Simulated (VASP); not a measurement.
VASP 6.6.1 run: AlAs

INCAR

```
IBRION = -1
NSW = 0
SIGMA = 0.02
MAGMOM = 1
LREAL = .FALSE.
NELM = 99
NBANDS = 11
GGA = PE
ISPIN = 2
ISMEAR = -1
ENCUT = 520
LCHARG = .FALSE.
EDIFF = 1E-7
ISIF = 2
LWAVE = .FALSE.
LASPH = .TRUE.
PREC = Accurate
```

KPOINTS

```
KPOINTS created by Atomic Simulation Environment
0
Gamma
8 8 8
0 0 0
```

POSCAR

```
Al As
 1.0000000000000000
     0.0000000000000000    2.8389246376999999    2.8957031303999998
     2.8389246376999999    0.0000000000000000    2.8957031303999998
     2.8389246376999999    2.8389246376999999    0.0000000000000000
 Al  As
   1   1
Cartesian
  0.0000000000000000  0.0000000000000000  0.0000000000000000
  1.4194623188499997  1.4194623188499997  1.4478515651999997
```

The recommended PBE PAW datasets give the neutral cell 8 valence electrons.

Command

```
mpirun -np 1 vasp_std
```

Standard output (part)

```
POSCAR found type information on POSCAR AlAs
 POSCAR found :  2 types and       2 ions
|     EEEEEEE  RRRRRR   RRRRRR   OOOOOOO  RRRRRR      ###     ###     ###     |
|     E        R     R  R     R  O     O  R     R     ###     ###     ###     |
|     E        R     R  R     R  O     O  R     R     ###     ###     ###     |
|     EEEEE    RRRRRR   RRRRRR   O     O  RRRRRR       #       #       #      |
|     E        R    R   R    R   O     O  R    R      ###     ###     ###     |
|     EEEEEEE  R     R  R     R  OOOOOOO  R     R     ###     ###     ###     |
|     ERROR: You have set 1 value(s) for MAGMOM; however for                  |
|     spin-polarized calculations (ISPIN=2), MAGMOM has to be a list of       |
|     NIONS values. NIONS=2 in your calculation.                              |
|       ---->  I REFUSE TO CONTINUE WITH THIS SICK JOB ... BYE!!! <----       |
```

VASP stopped before the first electronic step.

Problem. What is wrong with this input?

Solution. Too few starting moments. VASP stopped before the first electronic step.

Time and hardware: the VASP run behind this (2 atoms in its input) lasted 0.8 s of wall time on one MPI rank of Intel Xeon Platinum 8488C. The host was shared with other jobs, which can slow a run.
